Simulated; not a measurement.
A set of 12 reactions (hydrogen abstraction), with CCSD(T)/CBS values in kJ/mol:

```
                                                        reaction      ΔE
     `O[SiH](O)S[SiH3]` + `[SiH3]`• → `O[SiH](O)S[SiH2]`• + SiH₄    -7.7
`[Cl][SnH2][GeH3]` + `F[C](F)F`• → `[Cl][SnH][GeH3]`• + `FC(F)F`  -152.3
        `[Cl][SnH2][GeH3]` + `[CH3]`• → `[Cl][SnH][GeH3]`• + CH₄  -145.7
       `O[SiH](O)S[SiH3]` + `[CH3]`• → `O[SiH](O)S[SiH2]`• + CH₄   -73.1
                             `C=CC[TeH]` + H• → `C=CC[Te]`• + H₂  -146.7
                  `[NH2][InH2]` + `[CH3]`• → `[NH2][InH]`• + CH₄  -147.9
                              `ICI` + `[CH3]`• → `I[CH]I`• + CH₄   -34.6
                                    `ICI` + F• → `I[CH]I`• + H–F  -158.3
            `[SH][GeH2][Cl]` + `[CH3]`• → `[SH][GeH][Cl]`• + CH₄  -105.6
                   `[NH2][InH2]` + `[OH]`• → `[NH2][InH]`• + H₂O  -205.1
                                   `[AgH]` + `[OH]`• → Ag• + H₂O  -294.2
                 `OB(O)S` + `F[C](F)F`• → `OB(O)[S]`• + `FC(F)F`   -82.4
```

Program: an electronic-structure code. Geometries: PBE0-D4/def2-TZVP. ΔE: electronic, gas phase. CCSD(T)/CBS adds triple-zeta CCSD(T) − MP2 to the extrapolated MP2 energy (def2 sets, frozen cores). This one scheme is used for every species, atoms too. DFT in def2-TZVPP. Open shells (•) are unrestricted, without spin–orbit coupling. Spin–orbit coupling would lower the free atoms: a little for F. def2 core potentials past Kr. Bonds to Ag, Ge, I, In, Sn, Te are less sure, by a few kJ/mol each and by 10 to 20 or more in all where they break to atoms, as the def2 sets lack core-valence functions. Scalar relativity is left out up to krypton. Each species was taken in one conformer, which may not be the lowest.

(1) Give the mean, mean absolute and largest difference (level minus CCSD(T)/CBS, kJ/mol) for: PBE-D4, PBE0-D4, ωB97X-V, ωB97M-V, B2PLYP, HF/def2-TZVPP, MP2/def2-TZVPP, SCS-MP2/def2-TZVPP, CCSD/def2-TZVPP, CCSD(T)/def2-TZVPP, SCS-MP2/def2-QZVPP, HF/CBS(def2), MP2/CBS(def2), CCSD/CBS(def2). (Estimate.)

The largest T1 diagnostic in the set is 0.026, for `[AgH]` (customary mark 0.02).

CCSD(T)/CBS is a level of theory with its own doubt, and the functionals carry their triple-zeta basis error, so these figures describe this set and don't rank the functionals.

## Answers

(1) Computed: 
```csv
level,mean,mean absolute,largest
PBE-D4,-8.7,15.0,-26.4
PBE0-D4,-1.4,7.2,-12.6
ωB97X-V,3.4,6.1,17.9
ωB97M-V,-0.7,6.9,16.5
B2PLYP,-2.6,5.0,-9.8
HF/def2-TZVPP,29.8,31.5,90.7
MP2/def2-TZVPP,-3.4,6.8,-18.0
SCS-MP2/def2-TZVPP,0.5,4.6,17.6
CCSD/def2-TZVPP,3.9,6.3,15.3
CCSD(T)/def2-TZVPP,2.1,3.5,10.8
SCS-MP2/def2-QZVPP,-0.7,4.9,-11.5
HF/CBS(def2),29.6,31.1,87.9
MP2/CBS(def2),-5.5,10.2,-28.8
CCSD/CBS(def2),1.8,3.3,6.0
```

Wall-clock times of runs on species here (2 to 11 atoms): PBE-D4/def2-TZVPP single point (25 runs), 0.1 to 11 s each on 2 to 4 threads; B97M-V/def2-TZVPP single point (24 runs), 0.15 to 34 s each on 2 to 4 threads; CCSD(T)/def2-QZVPP single point (10 runs), 0.15 to 44 s each on 2 to 4 threads; wB97M-V/def2-TZVPP single point (25 runs), 0.15 to 45 s each on 2 to 4 threads; MP2/def2-QZVPP single point (15 runs), 6.5 to 79 s each on 2 to 4 threads, plus one NVIDIA H100 GPU for one of the runs; PBE0-D4/def2-TZVP vibrational analysis (24 runs), 0.15 s to 2.9 min each on 2 to 4 threads. They ran on various AMD EPYC and Arm Neoverse processors (where recorded). Some hosts and some GPUs were shared, and the program was a development build.
